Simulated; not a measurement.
# From PBEsol to G0W0: AlGa2P3 (zincblende [001] superlattice)

Aim: the quasiparticle gap of AlGa2P3 (zincblende [001] superlattice), starting from PBEsol.

Calculated with an electronic-structure code; PBEsol, then G0W0 on it, plane waves, PAW.

## 1. The starting structure

The cell holds 12 atoms: 4 Ga, 6 P and 2 Al. Cell: a = 3.854 Å, b = 3.854 Å, c = 16.352 Å, α = 90.0°, β = 90.0°, γ = 90.0°. It derives from GaP. Regions: GaP, 8 atoms (4 Ga and 4 P); AlP, 4 atoms (2 Al and 2 P). The structure's axis is c.

The start is a generated structure, not a measured one.

The logs state that the PAW files were generated under PBE.

## 2. Relaxation

The structure is relaxed first.

This step: DFT, PBEsol, plane waves, PAW; PAW set soft_1.

Input file input.yaml:

```yaml
crystal:
  lattice:
    - [3.8542622876, 0.0, 0.0]
    - [0.0, 3.8542622876, 0.0]
    - [0.0, 0.0, 16.3517500344]
  atoms:
    - { symbol: Ga, position: [0.0, 0.0, 0.041671763] }
    - { symbol: P, position: [0.5, 0.0, 0.125] }
    - { symbol: Ga, position: [0.5, 0.5, 0.208328237] }
    - { symbol: P, position: [0.0, 0.5, 0.2916564741] }
    - { symbol: Ga, position: [0.0, 0.0, 0.3749847111] }
    - { symbol: P, position: [0.5, 0.0, 0.4583129482] }
    - { symbol: Ga, position: [0.5, 0.5, 0.5416411852] }
    - { symbol: P, position: [0.0, 0.5, 0.6249694222] }
    - { symbol: Al, position: [0.0, 0.0, 0.7082976593] }
    - { symbol: P, position: [0.5, 0.0, 0.7916411852] }
    - { symbol: Al, position: [0.5, 0.5, 0.8749847111] }
    - { symbol: P, position: [0.0, 0.5, 0.958328237] }
kpoints:
  mp_grid: { grid: [6, 6, 2] }
hamiltonian:
  xc: pbesol
  pseudopotentials: { kind: paw, paw: { folder: soft_1 }, xc_functional: pbe }
scf:
  occupations: { method: fermi_dirac, width: 0.02 }
relax:
  f_tol: 0.015
  max_steps: 100
  cell: {}
output:
  write_density: true
  write_potential: true
  elf: true
  volumetric_format: npy
```

The run is started by

```bash
$ dft run input.yaml --threads 3 --pin off --max-ram 92160MiB --backend cuda --events-out ev --progress --plain --runs-dir out --devices 1 --max-vram 13GiB
```

Numbers of over 12 decimals in the logs are rounded to 6 here.

Output:

```text
Warning: at least one further symmetry operation maps every atom of the structure, as the run holds it, onto an atom to within 2.04e-5 (fractional), and is not used: no operation is sought that the atoms, as the run holds them, miss by more than 2.00e-5, twice crystal.symmetry.tolerance (1.0e-5). The run uses 4 unitary operations. The run imposes no operation that its atoms and lattice do not hold. Figures that only  [...]
GPUs: using 1 of 1 available (devices: 1).
Engine: dft, x86_64-unknown-linux-gnu
Pseudopotentials: kind: paw
Pseudopotential: Ga, paw, valence charge 13, recommended cutoff 420 eV (normal), soft_1/Ga.paw
Pseudopotential: P, paw, valence charge 5, recommended cutoff 420 eV (normal), soft_1/P.paw
Pseudopotential: Al, paw, valence charge 3, recommended cutoff 420 eV (normal), soft_1/Al.paw
Functional definition: PBEsol
  exchange = pbesol_x
  correlation = pbesol_c
device memory: the entry about to start is reckoned to put 3.7 GiB on a device that reports 52.8 GiB free (of which the cap on the GPU budget leaves the run 13.0 GiB)
GPU FFT provider: cuFFT
GPU libraries: cuBLAS 13.8.2, cuFFT 12.4.0, cuSOLVER 12.3.4
Crystal: 12 atoms, lattice volume = 242.911 Å³
Basis set: ecut = 420 eV, 4743 PW (Γ), exchange–correlation on 54×54×240 points (8 copies of the dense FFT grid, shifted against one another)
Bands: 56, of which v1, the nominal top of the filled ones, is band 44 counted from 1 (43 counted from 0)
Symmetry: 4 space group operations
Space group: Pmm2 (ITA 25), of the structure as read, at distance tolerance 6.2e-5 Å
k-points: 32 of 72
Non-local potential: Ga, projectors of the file, l = 0: 2, l = 1: 2, l = 2: 3, l = 3: 1
Non-local potential: P, projectors of the file, l = 0: 2, l = 1: 2, l = 2: 1
Non-local potential: Al, projectors of the file, l = 0: 2, l = 1: 2, l = 2: 1
PAW form: soft (Blöchl's): semilocal exchange-correlation on the pseudo side does not see the compensation charge
PAW frozen core: Ga, regenerated for the run's functional, and the local potential with it (the file was generated under x = pbe(κ = 0.804, μ = 0.219515), c = pbe(β = 0.066725))
PAW frozen core: P, regenerated for the run's functional, and the local potential with it (the file was generated under x = pbe(κ = 0.804, μ = 0.219515), c = pbe(β = 0.066725))
PAW frozen core: Al, regenerated for the run's functional, and the local potential with it (the file was generated under x = pbe(κ = 0.804, μ = 0.219515), c = pbe(β = 0.066725))
PAW one-centre angular grid: Ga, 590 points (default); XC on 64 Gauss nodes
PAW one-centre angular grid: P, 110 points (default); XC on 64 Gauss nodes
PAW one-centre angular grid: Al, 110 points (default); XC on 64 Gauss nodes
Initial density: superposition of atomic densities (chi_scale 0.1, normalization cell, long waves kept (reshape's long-wave potential 0.03 eV rms))
Initial wavefunctions: pseudopotential atomic-orbital guess
GPU buffer pool allocated for 87480 grid points (all kernels)
GPU transforms: local potential and band sums: pruned to the plane-wave sphere, on 25×25×120
Functional: x = pbesol(κ = 0.804, μ = 0.123457), c = pbesol(β = 0.046)
SCF iter   1: F=—  HF=-20468.944731 eV  |F-HF|=—  |Δ(HF+E_count)|=         —  Δρ=4.59e-2  dr2=4.51e0  ethr=3.10e-3  ⟨swp⟩=8.7  Hψ=8314  notcnv=0  defer=1
preconditioner: auto → Resta (q_TF=auto, 2.304 Å⁻¹)  ε∞=4.0  [insulator: Δε(μ)=1.759 eV  Ē_g=12.844 eV  σ=0.020 eV  W_gap=1.00  n_scr=46 (ndim 8)  ℏωp=22.3 eV  f_vac=0.000  D(μ)=0.00/eV (n_scr^D=0)  ε∞_Penn≈4.0]
SCF iter   2: F=—  HF=-20467.960844 eV  |F-HF|=—  |Δ(HF+E_count)|=   9.84e-1  Δρ=2.51e-2  dr2=1.21e0  ethr=3.10e-3  ⟨swp⟩=2.0  Hψ=2700  notcnv=0  defer=188
SCF iter   3: F=—  HF=-20467.689093 eV  |F-HF|=—  |Δ(HF+E_count)|=   2.72e-1  Δρ=4.08e-3  dr2=5.53e-2  ethr=1.38e-3  ⟨swp⟩=3.2  Hψ=3219  notcnv=0  defer=188
SCF iter   4: F=—  HF=-20467.672542 eV  |F-HF|=—  |Δ(HF+E_count)|=   1.66e-2  Δρ=1.96e-3  dr2=1.20e-2  ethr=6.28e-5  ⟨swp⟩=3.0  Hψ=3397  notcnv=0  defer=188
SCF iter   5: F=—  HF=-20467.669458 eV  |F-HF|=—  |Δ(HF+E_count)|=   3.08e-3  Δρ=7.35e-4  dr2=1.37e-3  ethr=1.36e-5  ⟨swp⟩=2.0  Hψ=3384  notcnv=0  defer=188
SCF iter   6: F=—  HF=-20467.670558 eV  |F-HF|=—  |Δ(HF+E_count)|=   1.10e-3  Δρ=1.04e-4  dr2=5.00e-5  ethr=1.56e-6  ⟨swp⟩=2.0  Hψ=2412  notcnv=0  defer=188
SCF iter   7: F=—  HF=-20467.670786 eV  |F-HF|=—  |Δ(HF+E_count)|=   2.28e-4  Δρ=3.62e-5  dr2=9.55e-6  ethr=5.68e-8  ⟨swp⟩=2.0  Hψ=3132  notcnv=0  defer=188
SCF iter   8: F=—  HF=-20467.670787 eV  |F-HF|=—  |Δ(HF+E_count)|=   9.50e-7  Δρ=1.43e-5  dr2=5.49e-7  ethr=1.09e-8  ⟨swp⟩=2.0  Hψ=2996  notcnv=0  defer=188
SCF iter   9: F=—  HF=-20467.670788 eV  |F-HF|=—  |Δ(HF+E_count)|=   4.94e-7  Δρ=4.95e-6  dr2=1.19e-7  ethr=1.14e-10  ⟨swp⟩=10.8  Hψ=14385  notcnv=0
SCF iter  10: F=-20467.670788 eV  HF=-20467.670788 eV  |F-HF|=1.82e-8  |Δ(HF+E_count)|=   1.22e-8  Δρ=2.01e-6  dr2=1.28e-8  ethr=1.14e-10  ⟨swp⟩=10.2  Hψ=13593  notcnv=0
SCF 1 converged in 10 iterations: F = -20467.670788 eV  dr2 = 1.28e-8
  greatest PAW one-centre occupation: 0.994 electrons in one spin orbital (limit 2), on the Ga atom at site 0 (counted from 0), in its partial waves of l = 2
relax step   1: F+E_penalty+E_count = -20467.67078791 eV  Δ(F+E_penalty+E_count) = +0.000e0 eV  max|allowed force component| = 4.208e-2 eV/Å  Δτ_max = 0.0000 Å  P = -0.021 GPa  Ω = 242.911 Å³  (10 SCF iters, dr2 threshold 1.00e-7 eV, accepted)
[...]
relax step   2: F+E_penalty+E_count = -20467.67264128 eV  Δ(F+E_penalty+E_count) = -1.853e-3 eV  max|allowed force component| = 3.061e-3 eV/Å  Δτ_max = 0.0151 Å  P = -0.014 GPa  Ω = 242.866 Å³  energy of the carried Pulay correction = +5.515e-6 eV  (6 SCF iters, dr2 threshold 1.11e-7 eV, accepted)
[...]
relax step   3: F+E_penalty+E_count = -20467.67264692 eV  Δ(F+E_penalty+E_count) = -5.648e-6 eV  max|allowed force component| = 3.063e-3 eV/Å  Δτ_max = 0.0000 Å  P = -0.014 GPa  Ω = 242.866 Å³  stress off target by 3.79e-2 GPa  SCF on the basis re-selected at this cell (its energy is not comparable with the rows above)  (6 SCF iters)
basis re-selected at this cell: Δ(F+E_penalty+E_count) = -5.648e-6 eV, ΔP = -0.000 GPa vs the last step (what re-selecting the basis moved, of the pressure what is left beyond the Pulay correction that the steps carried, after the strain that the cell walked since its last selection, with what the two solves' SCF thresholds leave and, on support functions, any second-order correction that the steps lacked; it is no m [...]
SCF converged after 6 iterations
Free energy (F): -20467.672647 eV
Harris-Foulkes:  -20467.672647 eV  (|F-HF|=2.91e-11)
Internal energy: -20467.672647 eV  (E = F + TS)
E sigma→0 (E₀):  -20467.672647 eV
Fermi energy:    7.043637 eV
--- Per-component energies (eV) ---
  E_band       = -252.985032
  E_kinetic    = 906.756077
  E_local      = -10266.289208  (includes V_loc(G=0)·N_el)
  E_nonlocal   = -150.959943
  E_hartree    = 5796.485709
  E_xc         = -759.927134
  E_vxc        = -650.402207  (∫ρ·V_xc dr)
  E_paw        = -11983.223190  (= ΣΔE_a)
  E_vpaw       = -1685.060243  (= ΣTr[D̂ρ^β])
  E_aug_tail   = -0.000816  (compensation charges beyond the density's cutoff)
  E_ewald      = -4014.280913
  E_core_change = 3.766771  (= ΣΔE_core)
  E_smearing   = -0.000000  (= −TS)
  E_closure    = -0.000000  (closes the sum)
  Σ components = -20467.672647   (vs F -20467.672647, Δ=0.00e0)
--- Forces (eV/Å), atoms counted from 1 ---
  atom   1  Ga    -0.00000000    -0.00000000     0.00090198
  atom   2  P      0.00000000     0.00000000    -0.00054201
  atom   3  Ga     0.00000000     0.00000000    -0.00049469
  atom   4  P      0.00000000     0.00000000    -0.00000874
  atom   5  Ga    -0.00000000    -0.00000000     0.00049307
  atom   6  P     -0.00000000    -0.00000000     0.00067240
  atom   7  Ga     0.00000000     0.00000000    -0.00106191
  atom   8  P      0.00000000     0.00000000    -0.00091486
  atom   9  Al    -0.00000000    -0.00000000     0.00306256
  atom  10  P      0.00000000     0.00000000    -0.00004339
  atom  11  Al     0.00000000     0.00000000    -0.00297565
  atom  12  P     -0.00000000    -0.00000000     0.00091125
  max |Σ_I F_I| component: 6.85e-9 eV/Å
--- Stress (GPa, compression-positive) ---
       -0.037935       0.000000      -0.000000
        0.000000      -0.037893       0.000000
       -0.000000       0.000000       0.034095
  P = ⅓ Tr σ = -0.0139 GPa (-0.139 kbar)
--- Band table (eV; the first three rows and the last of 32) ---
  k-point 0: bands = [... 40 lower, 5.4558, 6.3499, 6.3499, 6.3509, 7.7403, 8.0734, 8.0986, 8.3287, ... 8 higher]
  k-point 1: bands = [... 40 lower, 5.9150, 5.9150, 6.1537, 6.1538, 7.7239, 7.9970, 8.4166, 8.4290, ... 8 higher]
  k-point 2: bands = [... 40 lower, 5.5283, 5.6262, 5.7903, 6.2553, 8.1677, 8.6709, 8.7673, 9.1424, ... 8 higher]
  k-point 31: bands = [... 40 lower, 3.5798, 3.5900, 3.6016, 3.6432, 8.1144, 8.2503, 8.4730, 8.5769, ... 8 higher]
--- Relaxed structure (2 steps of the walk, 2 accepted, 1 SCFs on fresh bases) ---
  F+E_penalty+E_count = -20467.67264692 eV   max|allowed force component| = 3.063e-3 eV/Å   (the final SCF, on the basis selected at the relaxed cell)
  cell:  # Å, volume = 242.8658 Å³
    - [3.858102, 0, -7.557036365030371e-19]
    - [0, 3.858099, 0]
    - [-3.20608096754083e-18, 0, 16.316208]
  atoms:
    - { symbol: Ga, position: [6.437151914139728e-19, 0.0, 0.042583] }
    - { symbol: P, position: [0.5, 0, 0.125643] }
    - { symbol: Ga, position: [0.5, 0.5, 0.208637] }
    - { symbol: P, position: [0, 0.5, 0.291651] }
    - { symbol: Ga, position: [-2.2535756685712837e-19, 0, 0.374666] }
    - { symbol: P, position: [0.5, 0.0, 0.457659] }
    - { symbol: Ga, position: [0.5, 0.5, 0.540721] }
    - { symbol: P, position: [-6.313108346240838e-19, 0.5, 0.624076] }
    - { symbol: Al, position: [-4.069872955636611e-19, 0.0, 0.707722] }
    - { symbol: P, position: [0.5, 0, 0.791651] }
    - { symbol: Al, position: [0.5, 0.5, 0.875581] }
    - { symbol: P, position: [6.350170988355295e-19, 0.5, 0.959227] }
```

The job ended after 18 s (1 × NVIDIA H100 80GB HBM3 (shared by 6 runs) with 3 threads of AMD EPYC 7R13 (Zen 3), shared host; peak memory 1 GiB; 25 s of CPU time).

Relaxation path:

```
step  energy less that of the first step (eV)  largest force component (eV/Å)  pressure (GPa)  volume (Å³)
   1                                   0.0000                          0.0421           -0.02       242.91
   2                                  -0.0019                          0.0031           -0.01       242.87
  3*                                  -0.0019                          0.0031           -0.01       242.87
```

Relaxation steps marked * repeat the geometry before them on a plane-wave basis chosen anew for their cell, so energy and pressure can jump there.

The run keeps the 4 symmetry operations that it works with, so distortions that break them were not tested.

```
     cell as run  before   after  change
           a (Å)   3.854   3.858  +0.1 %
           b (Å)   3.854   3.858  +0.1 %
           c (Å)  16.352  16.316  -0.2 %
volume (Å³/atom)   20.24   20.24  -0.0 %
```

The atoms that moved most (Å, as changes of fractional coordinates times the final cell):

```
atom     dx     dy      dz  length
 Ga7  0.000  0.000  -0.015   0.015
 Ga1  0.000  0.000   0.015   0.015
 P12  0.000  0.000   0.015   0.015
  P8  0.000  0.000  -0.015   0.015
  P6  0.000  0.000  -0.011   0.011
  P2  0.000  0.000   0.010   0.010
Al11  0.000  0.000   0.010   0.010
 Al9  0.000  0.000  -0.009   0.009
```

The program's warnings for this run: band table not solved further; near symmetry operation missed by atoms.

[end of part 1 of 3]

[Paths, hosts, dates, memory and timing lines, banners, echoed tables and standing remarks are left out of the program output.]

[Logs are printed without paths, hosts, clocks, repeated set-up lines and the standing remarks that a program may print on its own settings, such as how far it seeks lower states.]

[Runs of the session that timed out or met a known fault of the program may be left out.]

[Cells called generated may have been cut or substituted from an entry of the Crystallography Open Database or the Materials Project.]

[Hosts, paths, dates, database ids (printed as entryN), source tags and the programs' standing remarks are cut or masked in the printed files.]

[Where an RPA ε∞ is given, it is that of the G0W0 mesh and is not shown converged in it. Names of k-points follow the symmetry that the program found, which can be lower than the space group named. Band edges on a path are those of the sampled points; other points can move an edge, and change direct to indirect where valleys lie close.]

[Hybrid gaps are those of their k-mesh and are not shown converged in it.]
